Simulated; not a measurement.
Notes on Ba$_{2}$CuWO$_{6}$

```xyz
20
Lattice="5.5678 0.0000 0.0000 -0.1702 -5.6563 0.0000 0.0000 0.0000 24.1998" Properties=species:S:1:pos:R:3 pbc="T T T"
Ba    1.7866   -5.0109   10.8007
Ba    4.1556   -1.8847   15.4129
Ba    4.7753   -2.1783   10.8110
Ba    1.4244   -5.0056   15.5330
Cu    4.7879   -5.0015    8.5318
Cu    1.7352   -2.1551   13.2539
W     2.0288   -2.2096    8.6775
W     4.3070   -4.8201   13.1391
O     0.7942   -0.7681    8.5442
O     3.1239   -3.4784   13.1550
O     3.3978   -0.9642    8.5008
O     0.4225   -3.3892   13.2183
O     3.1592   -3.5890    8.5000
O     0.1268   -0.6745   13.3265
O     0.4316   -3.4762    8.6247
O     3.1689   -0.4846   13.1380
O     1.8938   -2.0002   10.7507
O     4.2829   -4.8899   15.1911
O     4.5058   -5.0780   11.0691
O     1.5111   -2.0140   15.6998
```

Method: r2SCAN, dipole correction along c with an applied field of -0.294 V/Å, collinear spin; PAW, plane waves to 500 eV, 3×3×1 Γ-centred mesh, fermi-dirac occupations (width 0.1 eV), atoms fixed.

Magnetic state (reached from a saved solution, and it need not be the lowest): Cu5 up, Cu6 up.

- Moments: Cu5 +0.65, Cu6 +0.67 μB of spin moment in Bader basins; net size 1.99 μB a cell.
- Electronic structure: The gap on the k mesh is 0.42 eV; the mesh may miss the band edges, so the true gap of this level can be smaller.
- Forces: The largest is on W8: 5.33 eV/Å, components (3.75, -3.79, 0.12). It makes 176° with the line to a nearest neighbour, O10 at 1.79 Å, pointing away from it.
- Charges: Bader charges in e: Ba +1.56 to +1.60, Cu +1.23, W +2.88 to +2.98, O -1.46 to -1.09. In the mean W gives up most and O takes most.
- Contacts: W–O at 1.79 Å: least valence density 1.45 e/Å³ and ELF 0.29 there. Cu–O at 1.80 Å: least valence density 0.91 e/Å³ and ELF 0.24 there. Ba–O at 2.65 Å: least valence density 0.25 e/Å³ and ELF 0.11 there, a closed-shell (ionic or weak) contact. Both are smooth PAW fields, read partly inside the augmentation spheres.
- Band edges: Within 0.7 eV of the edges, the states project mainly on O p (82 %) and Cu d (12 %) below the gap and on Cu d (63 %) and O p (26 %) above it.

Origin: a slab in vacuum, so it need not be a known compound. Caveats: the exchange-correlation potential is rough where the density is thin; an odd or shifted mesh can miss the band edges, so this level's true gap may be smaller; no spin-orbit coupling, which can shift this gap by tenths of an eV; atoms or cell far from equilibrium; stress is the mean over slab and vacuum.

The run behind this (20 atoms in its input) took 6 min (wall time) on 4 threads (processor not recorded). The program was a development build.
